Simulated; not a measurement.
Input of a run:

input.yaml

```yaml
crystal:
  lattice:
    - [2.93576, 0.0, 0.0]
    - [-1.46788, 2.54245, 0.0]
    - [0.0, 0.0, 2.71468]
  atoms:
    - { symbol: Li, position: [0.0, 0.0, 0.0] }
hamiltonian:
  xc: pbe
  pseudopotentials: { kind: paw }
kpoints:
  mp_grid: { grid: [10, 10, 10] }
scf:
  occupations: { method: fermi_dirac, width: 0.05 }
output:
  forces: true
  stress: true
  eigenvalues: true
relax:
  f_tol: 0.01
  max_steps: 40
  cell: { stress_tol: 0.05, p_target: 30.0 }
```

Potentials or basis: built-in PAW.

Launch:

```console
$ dft run input.yaml --threads 2 --pin off --max-ram 5632MiB --backend cpu --events-out ev --progress --plain --runs-dir out
```

Question: What does it give for the relaxed volume?

Answer: 9.93 Å³/atom.

Question: Estimate the relaxed cell.

Answer: a = 2.341 Å, b = 2.341 Å, c = 2.092 Å, α = 90.00°, β = 90.00°, γ = 120.00°.

The path:
```
step  energy change (eV)  largest force (eV/Å)  volume (Å³)
   1              0.0000                0.0000        20.26
   2              0.0174                0.0000        17.50
   3              0.0774                0.0000        15.09
   4              0.1933                0.0000        12.96
   5              0.3809                0.0000        11.08
   6              0.6428                0.0000         9.58
   7              0.5582                0.0000         9.95
   8              0.5624                0.0000         9.93
   9              0.5627                0.0000         9.93
```

Caveat: the volume moved by over 15 %; the plane-wave basis is chosen anew once the cell has moved, so the energies of steps on either side of that aren't comparable.

Cost: the PBE cell relaxation behind this needed 4.7 s of wall time on 2 threads of Arm Neoverse V1, with a peak memory of 0.26 GiB. The host was shared, and the program was a development build.
